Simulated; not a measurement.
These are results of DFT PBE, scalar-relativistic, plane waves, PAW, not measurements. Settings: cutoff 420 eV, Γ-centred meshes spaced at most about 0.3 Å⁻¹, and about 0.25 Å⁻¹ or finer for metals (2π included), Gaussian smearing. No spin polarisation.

Each guess is relaxed in cell and atoms at zero pressure, on a coarse mesh first where it starts far from rest and then on a converged one. The steps can't lower the symmetry of the start, but it can rise. Energies are static (0 K, no zero-point motion).

Two unrelaxed guesses for LaNb2F3:

Guess 1.

```
CELL_PARAMETERS angstrom
3.23001 0.00000 0.00000
0.00000 3.23001 0.00000
0.00000 0.00000 10.79731
ATOMIC_POSITIONS crystal
La 0.50000 0.50000 0.50000
Nb 0.50000 0.50000 0.84736
Nb 0.50000 0.50000 0.15264
F 0.00000 0.00000 0.00000
F 0.00000 0.00000 0.71455
F 0.00000 0.00000 0.28545
```

Guess 2.

```
CELL_PARAMETERS angstrom
4.02292 0.00000 0.00000
-2.01146 3.48395 0.00000
0.00000 0.00000 8.64930
ATOMIC_POSITIONS crystal
La 0.00000 0.00000 0.50000
Nb 0.00000 0.00000 0.83118
Nb 0.00000 0.00000 0.16882
F 0.21901 0.00000 0.00000
F 0.00000 0.21901 0.00000
F 0.78099 0.78099 0.00000
```

Task: Which guess leads to the lower structure, and by how much?

Result: Guess 1 ends lower, by 0.51 eV/atom. Guess 1: P4/mmm at 18.8 Å³/atom → P4/mmm at 20.1 Å³/atom; Guess 2: P-62m at 20.2 Å³/atom → P-62m at 21.4 Å³/atom. Counting F atoms around La and Nb (those within 1.25 times the shortest such distance or 1.15 times the sum of covalent radii; a plus sign parts nearer from farther groups; the shortest distance is added where it is long for a bond), the end of guess 1 has La 8, Nb 4 and the end of guess 2 has La 6+6+12 from 4.6 Å, Nb 3. End of guess 1. Conventional cell: a = 3.044 Å, c = 13.026 Å. La is surrounded by 8 F at 2.51 Å and 4 La at 3.04 Å; Nb is surrounded by 4 F at 2.59 Å and 5 Nb at 2.90–3.04 Å; F on a site of symmetry 4/mmm is surrounded by 8 Nb at 2.59 Å and 4 F at 3.04 Å; 1 more site not described. End of guess 2. Conventional cell: a = 4.116 Å, c = 8.757 Å. La has 2 Nb at 2.82 Å; Nb has 3 F at 2.08 Å and 1 La at 2.82 Å; F is surrounded by 2 Nb at 2.08 Å and 6 F at 2.37–2.38 Å.

Ends held by symmetry can be saddle points. Neither end is the lowest form computed: that has space group P-3m1 (No. 164) and lies 0.31 eV/atom below the better end. A magnetic state wasn't ruled out in cells without spin, among them P4/mmm, P-62m. Some structure types and database cells were kept out of the candidates from the start, so a known form may be missing.
